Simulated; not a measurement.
Level of theory: DFT PBE, scalar-relativistic, plane waves, PAW. All cells share a 420 eV cutoff and Γ-centred k meshes spaced at most about 0.3 Å⁻¹ (about 0.25 or finer for metals, 2π included). No spin polarisation.

These are static total energies at zero pressure.

Compare these two cells of InS₄, each relaxed at this level.

A. Space group I-43m (No. 217), cubic, a = 6.138 Å. Around In lie 4 S at 2.56 Å and 4 S at 2.75 Å; around S lie 1 In at 2.56 Å, 1 In at 2.75 Å and 6 S at 3.07 Å.

B. Space group P-43m (No. 215), cubic, a = 4.785 Å. Around In lie 4 S at 2.54 Å; S has 1 In at 2.54 Å and 3 S at 2.62 Å.

Task: Which is lower in energy, and by how much?

Result: A is lower, by 54 meV/atom. A has space group I-43m (No. 217), 23.1 Å³/atom and no gap on its mesh; B has space group P-43m (No. 215), 21.9 Å³/atom and no gap. Counting S atoms around In (those within 1.25 times the shortest such distance or 1.15 times the sum of covalent radii), A has In 8 and B has In 4. The lower one is the more open, so pressure narrows the difference. Even the lower one lies +0.68 eV/atom against the reference forms of the elements (uncorrected), so neither is stable at this level. Both come from invented guesses. The lowest form computed isn't among them: it has space group I4/m (No. 87), 24.4 Å³/atom and lies 0.53 eV/atom below the best shown.

In I-43m, P-43m an odd number of electrons in the primitive cell allows no gap without spin; a larger cell or a magnetic state could open one. Cells relaxed within their symmetry can be saddle points. Some candidate types were left out of the draw beforehand, so a known form may be missing.

The preference for A is small beside the 0.53 eV/atom that separates it from the I4/m form, so the comparison ranks two unfavourable arrangements. The common difficulty is probably electron count. Trivalent indium cannot supply enough electrons to make every sulfur a closed-shell sulfide, and sulfur-rich compounds normally make up the shortfall with S–S bonds. Neither cell does this properly: in A the sulfurs are too far apart to bond, while in B each has three contacts at 2.62 Å, well beyond a normal single bond. This suggests holes in the S 3p states, consistent with the missing gap.

A probably gains from additional, weaker In–S contacts at 2.75 Å and from less crowding between sulfur lone pairs, which together outweigh B's partial S–S bonding. The I4/m form may be lower because it pairs its sulfur better, but no distances are given to test that. Decomposition into the known indium sesquisulfide and sulfur would be a stricter test than the elements, since that sulfide is itself stable against them.
